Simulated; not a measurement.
The cell is PbSnO₃ in the cubic perovskite structure; cell and atoms were relaxed with r2SCAN. Pb is surrounded by 12 O at 2.88 Å; Sn is surrounded by 6 O at 2.04 Å; O is surrounded by 2 Sn at 2.04 Å and 4 Pb at 2.88 Å.

Space group Pm-3m (No. 221). a = 4.076 Å, b = 4.076 Å, c = 4.076 Å, α = 90.00°, β = 90.00°, γ = 90.00°
```json
{"atom": "Pb", "site": "1a", "symmetry": "m-3m", "x": "0.0000", "y": "0.0000", "z": "0.0000"}
{"atom": "Sn", "site": "1b", "symmetry": "m-3m", "x": "0.5000", "y": "0.5000", "z": "0.5000"}
{"atom": "O", "site": "3c", "symmetry": "4/mm.m", "x": "0.5000", "y": "0.5000", "z": "0.0000"}
```

5 runs of a plane-wave code on this cell differ in the functional (and in the settings that go with it). Levels are in eV from each run's valence top; v1 is the last filled band, c1 the first empty one.

Run A, mean stress 0.0 GPa (compression positive):
```
point     v2     v1    c1    c2
    Γ  -1.11  -1.11  2.22  7.62
    X  -0.97  -0.18  3.32  6.31
    M  -0.62   0.00  5.34  5.35
```

Run B, mean stress +5.5 GPa (compression positive):
```
point     v2     v1    c1    c2
    Γ  -1.08  -1.08  1.48  7.05
    X  -0.96  -0.23  2.81  5.57
    M  -0.65   0.00  4.80  4.85
```

Run C, mean stress -0.7 GPa (compression positive):
```
point     v2     v1    c1    c2
    Γ  -1.21  -1.21  3.14  8.71
    X  -1.02   0.00  4.15  7.43
    M  -0.46  -0.02  6.24  6.28
```

Run D, mean stress -5.0 GPa (compression positive):
```
point     v2     v1    c1    c2
    Γ  -1.10  -1.10  1.28  6.91
    X  -0.97  -0.26  2.68  5.37
    M  -0.68   0.00  4.63  4.74
```

Run E, mean stress -0.6 GPa (compression positive):
```
point     v2     v1     c1     c2
    Γ  -2.45  -2.45  11.19  16.27
    X  -2.26   0.00  10.91  14.72
    M  -1.18  -0.48  13.25  13.26
```

Question: Match the runs to LDA, PBE, r2SCAN, HSE06, Hartree-Fock.

Answer: A is r2SCAN, B is PBE, C is HSE06, D is LDA, E is Hartree-Fock. In order of the gap: LDA 1.28, PBE 1.48, r2SCAN 2.22, HSE06 3.14, Hartree-Fock 10.91 eV. The stress vanishes for r2SCAN, which relaxed the cell.

Spin-unpolarised throughout. Whether this structure exists isn't addressed.

Spin-orbit coupling is left out; in compounds of Pb, Bi, Tl or Hg it can lower a gap by up to about 1 eV, split its edges or invert the bands.

The stress of a hybrid is loosely converged in these runs.

The meshes of the hybrids are coarse, so their gaps aren't converged to the digits shown.

Run times: 7 timed runs behind this (inputs of 5 atoms) needed 2.5 to 78 s of wall time each (median 14 s), on 2 threads of AMD EPYC 7R13 (Zen 3), plus one NVIDIA H100 GPU for 2 of the runs. Of these: LDA single point, 2.5 s on 2 threads; PBE band structure, 3 s on 2 threads; r2SCAN single point, 5.4 s on 2 threads; PBE relaxation, 14 s on 2 threads; r2SCAN relaxation, 17 s on 2 threads; HSE06 single point, 78 s on one NVIDIA H100 GPU, with 2 threads. Each time covers all that its run computed. The hosts were shared, so the times are rough. The program was a development build.
